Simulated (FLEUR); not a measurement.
# TePd (Pm-3m) in FLEUR: single point with r2SCAN+U

Aim: the single point of TePd with r2SCAN+U.

All numbers are computed with FLEUR MaX-R8.1 (later development tree); they aren't measurements. Logs are shortened: lines on timing, memory, paths and dates and some standing lists are left out, and cuts for length are marked.

**1. The structure**

Symmetry: Pm-3m, No. 221, cubic system. Conventional cell: a = 3.631 Å, b = 3.631 Å, c = 3.631 Å, α = 90.00°, β = 90.00°, γ = 90.00°. Around Pd (site symmetry m-3m) lie 8 Te at 3.14 Å. Te (site symmetry m-3m) has 8 Pd at 3.14 Å as nearest neighbours.

Measurements of this composition are mostly on another form, of space group No. 194.

**2. Single point, r2SCAN+U, collinear spin, ferromagnetic start**

Input file inp.xml:

```xml
<?xml version="1.0" encoding="UTF-8" standalone="no"?>
<fleurInput fleurInputVersion="0.39">
   <comment>
      TePd                                                                                                
   </comment>
   <calculationSetup>
      <cutoffs Kmax="4.1" Gmax="12.7" GmaxXC="12.7" numbands="0"/>
      <scfLoop itmax="100" minDistance="0.0002" maxIterBroyd="50" imix="Anderson" alpha="0.05" precondParam="0.0" spinf="2.0" sdNocoIR="T"/>
      <coreElectrons ctail="F" frcor="F" kcrel="0" coretail_lmax="0"/>
      <xcFunctional name="LibXC" relativisticCorrections="F">
         <LibXCName exchange="mgga_x_r2scan" correlation="mgga_c_r2scan"/>
         <AuxGGA exchange="117" correlation="130"/>
      </xcFunctional>
      <magnetism jspins="2"/>
      <soc l_soc="F" theta="0.0" phi="0.0" spav="F"/>
      <expertModes spex="0" secvar="F"/>
      <geometryOptimization l_f="F" forcealpha="1.0" forcemix="BFGS" epsdisp="0.00001" epsforce="0.00001"/>
      <ldaU l_linMix="F" mixParam="0.05" spinf="1.0"/>
   </calculationSetup>
   <cell>
      <bzIntegration valenceElectrons="40.0" mode="gauss" fermiSmearingEnergy="0.00183747">
         <kPointListSelection listName="default-1"/>
         <!-- k-points included here -->
         <xi:include xmlns:xi="http://www.w3.org/2001/XInclude" href="kpts.xml"> </xi:include>
      </bzIntegration>
      <!-- symmetry operations included here -->
      <xi:include xmlns:xi="http://www.w3.org/2001/XInclude" href="sym.xml"> </xi:include>
      <bulkLattice scale="1.0">
         <bravaisMatrix>
            <row-1>    6.8617715297193227     0.0000000000000000     0.0000000000000000</row-1>
            <row-2>    0.0000000000000000     6.8617715297193227     0.0000000000000000</row-2>
            <row-3>    0.0000000000000000     0.0000000000000000     6.8617715297193227</row-3>
         </bravaisMatrix>
      </bulkLattice>
[... 20 lines left out ...]
         <mtSphere radius="2.66" gridPoints="879" logIncrement="0.015"/>
         <atomicCutoffs lmax="10" lnonsphr="10"/>
         <electronConfig flipSpins="F">
            <coreConfig>(1s1/2) (2s1/2) (2p1/2) (2p3/2) (3s1/2) (3p1/2) (3p3/2) (4s1/2) (3d3/2) (3d5/2)</coreConfig>
            <valenceConfig>(4p1/2) (4p3/2) (5s1/2) (4d3/2) (4d5/2) (5p1/2) (5p3/2)</valenceConfig>
            <stateOccupation state="(5p1/2)" spinUp="0.666667" spinDown="0.666667"/>
            <stateOccupation state="(5p3/2)" spinUp="1.333333" spinDown="1.333333"/>
         </electronConfig>
         <energyParameters s="5" p="5" d="5" f="4"/>
         <lo type="SCLO" l="1" n="4" eDeriv="0"/>
         <lo type="SCLO" l="1" n="4" eDeriv="1"/>
         <lo type="SCLO" l="2" n="4" eDeriv="0"/>
         <lo type="SCLO" l="2" n="4" eDeriv="1"/>
         <lo type="SCLO" l="0" n="5" eDeriv="2"/>
         <lo type="SCLO" l="3" n="4" eDeriv="2"/>
      </species>
   </atomSpecies>
   <atomGroups>
      <atomGroup species="Palladium 2.000">
         <relPos label="                   1">.0000000000 .0000000000 .0000000000</relPos>
         <force calculate="T" relaxXYZ="TTT"/>
      </atomGroup>
      <atomGroup species="Tellurium (Te)">
         <relPos label="                   2">1.000/2.000 1.000/2.000 1.000/2.000</relPos>
         <force calculate="T" relaxXYZ="TTT"/>
      </atomGroup>
   </atomGroups>
   <output dos="F" band="F" slice="F">
      <checks vchk="F" cdinf="F"/>
      <bandDOS minEnergy="-.5*Htr" maxEnergy="0.5*Htr" sigma="0.015" storeEVData="T"/>
      <vacuumDOS vacdos="F" integ="F" star="F" nstars="0" locx1="0.0" locy1="0.0" locx2="0.0" locy2="0.0" nstm="0" tworkf="0.0"/>
      <unfoldingBand unfoldBand="F" supercellX="1" supercellY="1" supercellZ="1"/>
      <plotting iplot="0" polar="F">
         <plot TwoD="T" vec1="  1.0  0.0  0.0" vec2="  0.0  1.0  0.0" vec3="  0.0  0.0  1.0" zero="  0.0  0.0  0.0" file="plot"/>
      </plotting>
      <chargeDensitySlicing numkpt="0" minEigenval="0.0" maxEigenval="0.0" nnne="0" pallst="F"/>
      <specialOutput eonly="F"/>
      <moessbauerParams electricFieldGradient="T" isomerShift="T" coreHyperfine="T" valenceHyperfine="T"/>
      <magneticCircularDichroism mcd="F" energyLo="-10.0" energyUp="0.0"/>
   </output>
  <!-- We include the file relax.xml here to enable relaxations (see documentation) -->
  <xi:include xmlns:xi="http://www.w3.org/2001/XInclude" href="relax.xml"> <xi:fallback/> </xi:include>
</fleurInput>
```

Input file crystal.txt:

```
TePd
&input cartesian=F /
3.6310931200  0.0000000000  0.0000000000
0.0000000000  3.6310931200  0.0000000000
0.0000000000  0.0000000000  3.6310931200
1.8897261246
1.0 1.0 1.0

2
46 0.0000000000  0.0000000000  0.0000000000 : 2.000
52 0.5000000000  0.5000000000  0.5000000000

&kpt div1=5 div2=5 div3=5 gamma=T /
```

Potentials or basis: all-electron, FLAPW.

Run with:

```
inpgen -f crystal.txt -profile fastHighL
# inp.xml edited to the form shown
fleur_MPI
```

What it wrote:

```text
Welcome to FLEUR        (www.flapw.de)
      MaX-Release 8.1          (www.max-centre.eu)
 func_ids         498         497         498         497
 MetaGGA potential functional detected - V_tau will be computed
 Auxiliary Potential for radial basis: exchange=         117  correlation=         130
The functional 'Re-regularized SCAN exchange by Furness et al' is an exchange functional, it belongs to the 'MGGA' family and is defined in the reference(s):
[1] J. W. Furness, A. D. Kaplan, J. Ning, J. P. Perdew, and J. Sun.,  J. Phys. Chem. Lett. 11, 8208-8215 (2020)
[2] J. W. Furness, A. D. Kaplan, J. Ning, J. P. Perdew, and J. Sun.,  J. Phys. Chem. Lett. 11, 9248-9248 (2020)
The functional 'Re-regularized SCAN correlation by Furness et al' is a correlation functional, it belongs to the 'MGGA' family and is defined in the reference(s):
[1] J. W. Furness, A. D. Kaplan, J. Ning, J. P. Perdew, and J. Sun.,  J. Phys. Chem. Lett. 11, 8208-8215 (2020)
[2] J. W. Furness, A. D. Kaplan, J. Ning, J. P. Perdew, and J. Sun.,  J. Phys. Chem. Lett. 11, 9248-9248 (2020)
 Using same functional for VXC and EXC

 ========== k-point set info ==========
 Selected k-point list: default-1
 k-point list type: mesh
 5 x 5 x 5
 Number of k points: 10

 ------------Calculation Setup---------------------------
 Number of MPI-tasks      :            1
 Number of PE/node        :            1
 Number of OMP-threads    :            1
 Most efficient MPI parallelization for:
           1           2           5          10
 Additional eigenvalue parallelization possible
 Number of basis functions:          473
 Approximate size of matrices (H+S) per k-point:         0.003 GB
 --------------------------------------------------------
The functional 'Hammer, Hansen, and Norskov' is an exchange functional, it belongs to the 'GGA' family and is defined in the reference(s):
[1] B. Hammer, L. B. Hansen, and J. K. Nørskov.,  Phys. Rev. B 59, 7413 (1999)
The functional 'Perdew, Burke & Ernzerhof' is a correlation functional, it belongs to the 'GGA' family and is defined in the reference(s):
[1] J. P. Perdew, K. Burke, and M. Ernzerhof.,  Phys. Rev. Lett. 77, 3865 (1996)
[2] J. P. Perdew, K. Burke, and M. Ernzerhof.,  Phys. Rev. Lett. 78, 1396 (1997)
 Using same functional for VXC and EXC
 Using auxiliary GGA potential for the first iteration of MetaGGA calculation.
 no density matrix found ... skipping LDA+U
 Reset of history
 Reset of history
 Reset of history
 Iteration:     1   Distance:      33.04008602 me/bohr^3
The functional 'Hammer, Hansen, and Norskov' is an exchange functional, it belongs to the 'GGA' family and is defined in the reference(s):
[1] B. Hammer, L. B. Hansen, and J. K. Nørskov.,  Phys. Rev. B 59, 7413 (1999)
The functional 'Perdew, Burke & Ernzerhof' is a correlation functional, it belongs to the 'GGA' family and is defined in the reference(s):
[1] J. P. Perdew, K. Burke, and M. Ernzerhof.,  Phys. Rev. Lett. 77, 3865 (1996)
[2] J. P. Perdew, K. Burke, and M. Ernzerhof.,  Phys. Rev. Lett. 78, 1396 (1997)
 Using same functional for VXC and EXC
 Iteration:     2   Distance:      32.19195838 me/bohr^3
The functional 'Hammer, Hansen, and Norskov' is an exchange functional, it belongs to the 'GGA' family and is defined in the reference(s):
[1] B. Hammer, L. B. Hansen, and J. K. Nørskov.,  Phys. Rev. B 59, 7413 (1999)
The functional 'Perdew, Burke & Ernzerhof' is a correlation functional, it belongs to the 'GGA' family and is defined in the reference(s):
[1] J. P. Perdew, K. Burke, and M. Ernzerhof.,  Phys. Rev. Lett. 77, 3865 (1996)
[2] J. P. Perdew, K. Burke, and M. Ernzerhof.,  Phys. Rev. Lett. 78, 1396 (1997)
 Using same functional for VXC and EXC
 Iteration:     3   Distance:      30.15877215 me/bohr^3
The functional 'Hammer, Hansen, and Norskov' is an exchange functional, it belongs to the 'GGA' family and is defined in the reference(s):
[1] B. Hammer, L. B. Hansen, and J. K. Nørskov.,  Phys. Rev. B 59, 7413 (1999)
The functional 'Perdew, Burke & Ernzerhof' is a correlation functional, it belongs to the 'GGA' family and is defined in the reference(s):
[1] J. P. Perdew, K. Burke, and M. Ernzerhof.,  Phys. Rev. Lett. 77, 3865 (1996)
[2] J. P. Perdew, K. Burke, and M. Ernzerhof.,  Phys. Rev. Lett. 78, 1396 (1997)
 Using same functional for VXC and EXC
 Iteration:     4   Distance:      19.00538780 me/bohr^3
The functional 'Hammer, Hansen, and Norskov' is an exchange functional, it belongs to the 'GGA' family and is defined in the reference(s):
[1] B. Hammer, L. B. Hansen, and J. K. Nørskov.,  Phys. Rev. B 59, 7413 (1999)
The functional 'Perdew, Burke & Ernzerhof' is a correlation functional, it belongs to the 'GGA' family and is defined in the reference(s):
[1] J. P. Perdew, K. Burke, and M. Ernzerhof.,  Phys. Rev. Lett. 77, 3865 (1996)
[2] J. P. Perdew, K. Burke, and M. Ernzerhof.,  Phys. Rev. Lett. 78, 1396 (1997)
 Using same functional for VXC and EXC
 Iteration:     5   Distance:      18.27297447 me/bohr^3
The functional 'Hammer, Hansen, and Norskov' is an exchange functional, it belongs to the 'GGA' family and is defined in the reference(s):
[1] B. Hammer, L. B. Hansen, and J. K. Nørskov.,  Phys. Rev. B 59, 7413 (1999)
The functional 'Perdew, Burke & Ernzerhof' is a correlation functional, it belongs to the 'GGA' family and is defined in the reference(s):
[1] J. P. Perdew, K. Burke, and M. Ernzerhof.,  Phys. Rev. Lett. 77, 3865 (1996)
[2] J. P. Perdew, K. Burke, and M. Ernzerhof.,  Phys. Rev. Lett. 78, 1396 (1997)
 Using same functional for VXC and EXC
 Iteration:     6   Distance:       1.21624152 me/bohr^3
The functional 'Hammer, Hansen, and Norskov' is an exchange functional, it belongs to the 'GGA' family and is defined in the reference(s):
[1] B. Hammer, L. B. Hansen, and J. K. Nørskov.,  Phys. Rev. B 59, 7413 (1999)
The functional 'Perdew, Burke & Ernzerhof' is a correlation functional, it belongs to the 'GGA' family and is defined in the reference(s):
[1] J. P. Perdew, K. Burke, and M. Ernzerhof.,  Phys. Rev. Lett. 77, 3865 (1996)
[2] J. P. Perdew, K. Burke, and M. Ernzerhof.,  Phys. Rev. Lett. 78, 1396 (1997)
 Using same functional for VXC and EXC
 Iteration:     7   Distance:       1.10220854 me/bohr^3
The functional 'Hammer, Hansen, and Norskov' is an exchange functional, it belongs to the 'GGA' family and is defined in the reference(s):
[1] B. Hammer, L. B. Hansen, and J. K. Nørskov.,  Phys. Rev. B 59, 7413 (1999)
The functional 'Perdew, Burke & Ernzerhof' is a correlation functional, it belongs to the 'GGA' family and is defined in the reference(s):
[1] J. P. Perdew, K. Burke, and M. Ernzerhof.,  Phys. Rev. Lett. 77, 3865 (1996)
[2] J. P. Perdew, K. Burke, and M. Ernzerhof.,  Phys. Rev. Lett. 78, 1396 (1997)
 Using same functional for VXC and EXC
 Iteration:     8   Distance:       0.37385685 me/bohr^3
The functional 'Hammer, Hansen, and Norskov' is an exchange functional, it belongs to the 'GGA' family and is defined in the reference(s):
[1] B. Hammer, L. B. Hansen, and J. K. Nørskov.,  Phys. Rev. B 59, 7413 (1999)
The functional 'Perdew, Burke & Ernzerhof' is a correlation functional, it belongs to the 'GGA' family and is defined in the reference(s):
[1] J. P. Perdew, K. Burke, and M. Ernzerhof.,  Phys. Rev. Lett. 77, 3865 (1996)
[2] J. P. Perdew, K. Burke, and M. Ernzerhof.,  Phys. Rev. Lett. 78, 1396 (1997)
 Using same functional for VXC and EXC
 Iteration:     9   Distance:       0.46448086 me/bohr^3
[... 29 lines left out ...]
[1] B. Hammer, L. B. Hansen, and J. K. Nørskov.,  Phys. Rev. B 59, 7413 (1999)
The functional 'Perdew, Burke & Ernzerhof' is a correlation functional, it belongs to the 'GGA' family and is defined in the reference(s):
[1] J. P. Perdew, K. Burke, and M. Ernzerhof.,  Phys. Rev. Lett. 77, 3865 (1996)
[2] J. P. Perdew, K. Burke, and M. Ernzerhof.,  Phys. Rev. Lett. 78, 1396 (1997)
 Using same functional for VXC and EXC
 Iteration:    14   Distance:       0.01758276 me/bohr^3
The functional 'Hammer, Hansen, and Norskov' is an exchange functional, it belongs to the 'GGA' family and is defined in the reference(s):
[1] B. Hammer, L. B. Hansen, and J. K. Nørskov.,  Phys. Rev. B 59, 7413 (1999)
The functional 'Perdew, Burke & Ernzerhof' is a correlation functional, it belongs to the 'GGA' family and is defined in the reference(s):
[1] J. P. Perdew, K. Burke, and M. Ernzerhof.,  Phys. Rev. Lett. 77, 3865 (1996)
[2] J. P. Perdew, K. Burke, and M. Ernzerhof.,  Phys. Rev. Lett. 78, 1396 (1997)
 Using same functional for VXC and EXC
 Iteration:    15   Distance:       0.01242883 me/bohr^3
The functional 'Hammer, Hansen, and Norskov' is an exchange functional, it belongs to the 'GGA' family and is defined in the reference(s):
[1] B. Hammer, L. B. Hansen, and J. K. Nørskov.,  Phys. Rev. B 59, 7413 (1999)
The functional 'Perdew, Burke & Ernzerhof' is a correlation functional, it belongs to the 'GGA' family and is defined in the reference(s):
[1] J. P. Perdew, K. Burke, and M. Ernzerhof.,  Phys. Rev. Lett. 77, 3865 (1996)
[2] J. P. Perdew, K. Burke, and M. Ernzerhof.,  Phys. Rev. Lett. 78, 1396 (1997)
 Using same functional for VXC and EXC
 Iteration:    16   Distance:       0.00963190 me/bohr^3
The functional 'Hammer, Hansen, and Norskov' is an exchange functional, it belongs to the 'GGA' family and is defined in the reference(s):
[1] B. Hammer, L. B. Hansen, and J. K. Nørskov.,  Phys. Rev. B 59, 7413 (1999)
The functional 'Perdew, Burke & Ernzerhof' is a correlation functional, it belongs to the 'GGA' family and is defined in the reference(s):
[1] J. P. Perdew, K. Burke, and M. Ernzerhof.,  Phys. Rev. Lett. 77, 3865 (1996)
[2] J. P. Perdew, K. Burke, and M. Ernzerhof.,  Phys. Rev. Lett. 78, 1396 (1997)
 Using same functional for VXC and EXC
 Iteration:    17   Distance:       0.00379324 me/bohr^3
The functional 'Hammer, Hansen, and Norskov' is an exchange functional, it belongs to the 'GGA' family and is defined in the reference(s):
[1] B. Hammer, L. B. Hansen, and J. K. Nørskov.,  Phys. Rev. B 59, 7413 (1999)
The functional 'Perdew, Burke & Ernzerhof' is a correlation functional, it belongs to the 'GGA' family and is defined in the reference(s):
[1] J. P. Perdew, K. Burke, and M. Ernzerhof.,  Phys. Rev. Lett. 77, 3865 (1996)
[2] J. P. Perdew, K. Burke, and M. Ernzerhof.,  Phys. Rev. Lett. 78, 1396 (1997)
 Using same functional for VXC and EXC
 Iteration:    18   Distance:       0.00195848 me/bohr^3
The functional 'Hammer, Hansen, and Norskov' is an exchange functional, it belongs to the 'GGA' family and is defined in the reference(s):
[1] B. Hammer, L. B. Hansen, and J. K. Nørskov.,  Phys. Rev. B 59, 7413 (1999)
The functional 'Perdew, Burke & Ernzerhof' is a correlation functional, it belongs to the 'GGA' family and is defined in the reference(s):
[1] J. P. Perdew, K. Burke, and M. Ernzerhof.,  Phys. Rev. Lett. 77, 3865 (1996)
[2] J. P. Perdew, K. Burke, and M. Ernzerhof.,  Phys. Rev. Lett. 78, 1396 (1997)
 Using same functional for VXC and EXC
 Iteration:    19   Distance:       0.00011252 me/bohr^3

 ********************************************************************
 Run finished successfully
 Stop message:
   all done
 ********************************************************************
```

Wall time 73 s (1 thread of Arm Neoverse V1, shared host); peak memory 0.15 GiB.

What came out:

| Item | Value |
| --- | --- |
| Free energy | -322289.3707 eV |
| Net moment | 0.08 μB per cell |
| Site moments | Pd +0.06; Te +0.01 μB |
| Valence electrons inside the program's atomic spheres | Pd 17.17; Te 19.88 (radii Pd 2.66, Te 2.66 bohr) |

Eigenvalues of the final occupation matrices:
| site | spin | trace | eigenvalues |
| --- | --- | --- | --- |
| atom type 1 | 1 | 4.42 | 0.86 0.86 0.86 0.92 0.92 |
| atom type 1 | 2 | 4.36 | 0.84 0.84 0.84 0.91 0.91 |

Core levels (eV from the Fermi level):
```
atom                                                                                                                                           levels
1 Pd                1s1/2 -24150.6, 2s1/2 -3521.9, 2p1/2 -3266.0, 2p3/2 -3106.6, 3s1/2 -631.9, 3p1/2 -530.9, 3p3/2 -503.1, 3d3/2 -324.7, 3d5/2 -319.1
2 Te  1s1/2 -31605.0, 2s1/2 -4841.6, 2p1/2 -4535.3, 2p3/2 -4260.8, 3s1/2 -960.2, 3p1/2 -834.3, 3p3/2 -783.2, 4s1/2 -159.9, 3d3/2 -561.5, 3d5/2 -550.8
```

Caveat: with Gaussian smearing the program prints no entropy term, so the energy of a metal isn't a free energy; the meta-GGA is that of a development version, with a GGA for the radial functions and cores and without core tails; the U is typed as a test and isn't derived for this compound. The run has no spin-orbit coupling, so splittings on Te are missing.
